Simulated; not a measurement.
Input and output of a single-point calculation on Al₂GaSb₃, ordered on the zincblende lattice with 6 atoms a cell (PBE0). Cell and atoms come from a relaxation with r2SCAN.

```yaml
crystal:
  lattice:
    - [4.3609462385, 0.0, 0.0]
    - [-2.1804731193, 3.7766902271, 0.0]
    - [0.0, 0.0, 10.6609027845]
  atoms:
    - { symbol: Al, position: [0.0, 0.0, 0.0003723192] }
    - { symbol: Al, position: [0.6666666667, 0.3333333333, 0.6656698832] }
    - { symbol: Ga, position: [0.3333333333, 0.6666666667, 0.3335436611] }
    - { symbol: Sb, position: [0.6666666667, 0.3333333333, 0.9167231736] }
    - { symbol: Sb, position: [0.3333333333, 0.6666666667, 0.5827111196] }
    - { symbol: Sb, position: [0.0, 0.0, 0.2509798432] }
kpoints:
  mp_grid: { grid: [6, 6, 2] }
  band_path:
    path:
      - [0.0, 0.0, 0.0]
      - [0.5, 0.0, 0.0]
      - [0.3333333333, 0.3333333333, 0.0]
      - [0.0, 0.0, 0.5]
      - [0.5, 0.0, 0.5]
      - [0.3333333333, 0.3333333333, 0.5]
      - [-0.005208, 0.002604, 0.0]
    npoints: 1
hamiltonian:
  xc: pbe0
scf:
  occupations: { method: fixed }
  n_extra_bands: 5
output:
  forces: true
  stress: true
  eigenvalues: true
  write_density: true
  write_potential: true
  elf: true
  volumetric_format: npy
```

Some lines of the output have been replaced by numbered gaps.
```
scf.n_extra_bands = 5 over 32 filled bands (N_el = 64.0): the run solves 37 bands
Functional definition: PBE0
  parameter a = 0.25
  parameter kappa = 0.804
  parameter beta = 0.06672455060314922
  exchange = (1 - a)*pbe_x(kappa = kappa, mu = beta*pi^2/3) + a*exact_x
  correlation = pbe_c(beta = beta)
Crystal: 6 atoms, lattice volume = 175.584 Å³
Basis set: ecut = 420 eV, 3437 PW (Γ)
[1]
[warm-up without exact exchange]
SCF 1 stopped early in 6 iterations: F = -24312.449898 eV  dr2 = 3.43e-6
[exact exchange on]
SCF 2 stopped early in 8 iterations: F = -24324.907044 eV  dr2 = 4.26e-6
hybrid outer 1: dexx = +3.306e-2 eV, tail = 1.17e-4 eV
SCF 3 converged in 8 iterations: F = -24324.906826 eV  dr2 = 1.58e-9
hybrid outer 2: dexx = +2.476e-6 eV, tail = 4.49e-8 eV, Δε = 4.28e-3 eV, ΔF = 1.57e-2 eV/Å
SCF 4 converged in 2 iterations: F = -24324.906825 eV  dr2 = 7.71e-10
hybrid outer 3: dexx = +1.830e-9 eV, tail = 1.80e-9 eV, Δε = 7.80e-5 eV, ΔF = 8.24e-5 eV/Å
Free energy (F): -24324.906825 eV
[2]
--- Forces (eV/Å), atoms counted from 1 ---
  atom   1  Al      0.00000      0.00000    -0.00101
  atom   2  Al      0.00000      0.00000      0.01798
  atom   3  Ga      0.00000      0.00000    -0.00979
  atom   4  Sb      0.00000      0.00000    -0.00677
  atom   5  Sb      0.00000      0.00000      0.01561
  atom   6  Sb      0.00000      0.00000    -0.01603
--- Stress (GPa, compression-positive) ---
       -0.237396       0.000000       0.000000
        0.000000      -0.237396       0.000000
        0.000000       0.000000      -0.212255
  P = ⅓ Tr σ = -0.2290 GPa (-2.290 kbar)
--- Band table (eV; the first three rows and the last of 14) ---
[3]
```

The rows of the band table are 0: (0, 0, 0) = Γ, 1: (0, 0, -1/2) = A, 2: (0, 1/6, 0), 13: (1/3, 1/3, -1/2) = H.

**Question.** Fill in the blanks. They hold the Fermi energy and the band table, the symmetry found.

**Answer.**
```
[1]
Symmetry: 6 space group operations
Space group: P3m1 (ITA 156)
[2]
Fermi energy:    5.888195 eV
[3]
  k-point 0: bands = […, 4.9256, 5.0327, 5.0327, 5.8846, 5.8846, 5.8882, 7.6740, 8.5261, 8.6374, 10.1944, …]
  k-point 1: bands = […, 4.7718, 4.7718, 5.4098, 5.4098, 5.6175, 5.6175, 7.8936, 8.7325, 9.0609, 10.6648, …]
  k-point 2: bands = […, 3.7275, 3.8729, 4.2871, 4.9382, 5.3704, 5.5244, 8.8682, 9.3230, 9.5749, 10.2667, …]
  k-point 13: bands = […, 2.3305, 2.3761, 2.4277, 3.5446, 3.5548, 3.5610, 10.1013, 10.3335, 10.5665, 10.7578, …]
```
Only the leading digits can be foreseen; the rest is this run's record.

The PBE0 gap is indirect, 1.786 eV (k = (-0.005, 0.003, 0) to Γ), below the direct gap of 1.786 eV at Γ. Least and direct gap differ so little that the kind isn't settled. Edges are sought over the mesh and the listed points. The mean stress, -0.2 GPa, is small, and the program warns that its thresholds are loose for a hybrid's stress.

Run as `dft run input.yaml --threads 4 --pin off --max-ram 6451MiB --backend cpu --events-out ev --progress --plain --runs-dir out`. It took 81 s on 4 threads of AMD EPYC 9R45 96-Core Processor (Zen 5), with other jobs on the host, load about 0.5 per core; peak host memory 3.6 GiB.

Note: simulated data, non-magnetic, for a generated structure that need not be the stable one.

Spin-orbit coupling is left out, which matters wherever the heavy atoms make up the band edges.

The meshes of the hybrids are coarse, so their gaps aren't converged to the digits shown.
